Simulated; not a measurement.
Level of theory: DFT PBE, scalar-relativistic, plane waves, PAW, and for the lanthanide a 4f-in-core norm-conserving potential. All cells share a 690 eV cutoff and Γ-centred k meshes spaced at most about 0.3 Å⁻¹ (about 0.25 or finer for metals, 2π included). No spin polarisation.

Each guess is relaxed in cell and atoms at zero pressure, on a coarse mesh first where it starts far from rest and then on a converged one. The steps can't lower the symmetry of the start, but it can rise. Energies are static (0 K, no zero-point motion).

Two unrelaxed guesses for Tm₃C₂:

Guess 1.

```
CELL_PARAMETERS angstrom
5.02231 0.00000 0.00000
-2.51116 4.34945 0.00000
0.00000 0.00000 5.27782
ATOMIC_POSITIONS crystal
Tm 0.50000 0.00000 0.50000
Tm 0.00000 0.50000 0.50000
Tm 0.50000 0.50000 0.50000
C 0.00000 0.00000 0.85548
C 0.00000 0.00000 0.14452
```

Guess 2.

```
CELL_PARAMETERS angstrom
3.52586 0.00000 0.00000
0.00000 3.52586 0.00000
0.00000 0.00000 7.20707
ATOMIC_POSITIONS crystal
Tm 0.00000 0.50000 0.36525
Tm 0.50000 0.00000 0.63475
Tm 0.50000 0.50000 0.00000
C 0.50000 0.00000 0.26216
C 0.00000 0.50000 0.73784
```

Problem. Where do they end, and which end is lower?

Solution. Guess 2 ends lower, by 1.25 eV/atom. Guess 1: P6/mmm at 23.1 Å³/atom → P6/mmm at 21.6 Å³/atom; Guess 2: P-4m2 at 17.9 Å³/atom → P-4m2 at 17.2 Å³/atom. Counting C atoms around Tm (those within 1.25 times the shortest such distance or 1.15 times the sum of covalent radii, 1.27 where that leaves under three; a plus sign parts nearer from farther groups; the shortest distance is added where it exceeds 1.18 times the sum of covalent radii; a slash parts the counts of unlike sites), the end of guess 1 has Tm 4+4 from 3.1 Å and the end of guess 2 has Tm 4/5. The end of guess 1 holds C–C pairs (shortest 1.30 Å); in the end of guess 2 the shortest C–C distance is 3.51 Å. End of guess 1. Conventional cell: a = 5.831 Å, c = 3.670 Å. Tm has 4 Tm at 2.92 Å, 4 C at 3.15 Å, 2 Tm at 3.67 Å and 4 C at 3.83 Å; around C lie 1 C at 1.30 Å, 1 C at 2.37 Å, 6 Tm at 3.15 Å, 2 C at 3.67 Å and 6 Tm at 3.83 Å. End of guess 2. Conventional cell: a = 3.509 Å, c = 6.967 Å. Tm on a site of symmetry 2mm is surrounded by 5 C at 2.51–2.52 Å and 2 Tm at 3.02 Å; Tm on a site of symmetry -4m2 is surrounded by 4 C at 2.66 Å, 4 Tm at 3.02 Å and 4 Tm at 3.51 Å; C is surrounded by 7 Tm at 2.51–2.66 Å.

Ends held by symmetry can be saddle points. Even the lowest of the cells shown lies +0.04 eV/atom against the elements. In P-4m2, P6/mmm an odd number of valence electrons (the lanthanide is held trivalent, its 4f shell in the core) allows no gap without spin; another valence of the lanthanide, a larger cell or a magnetic state could open one. Some candidate types were left out of the draw beforehand, so a known form may be missing.

The lanthanide is trivalent by construction, without f bands, f moments or other valences. The reference runs of the other elements, and any phases without the lanthanide, used 420 eV, which shifts energies against them by under 10 meV/atom. The lanthanide's reference is the lowest of its hcp, dhcp and fcc cells.
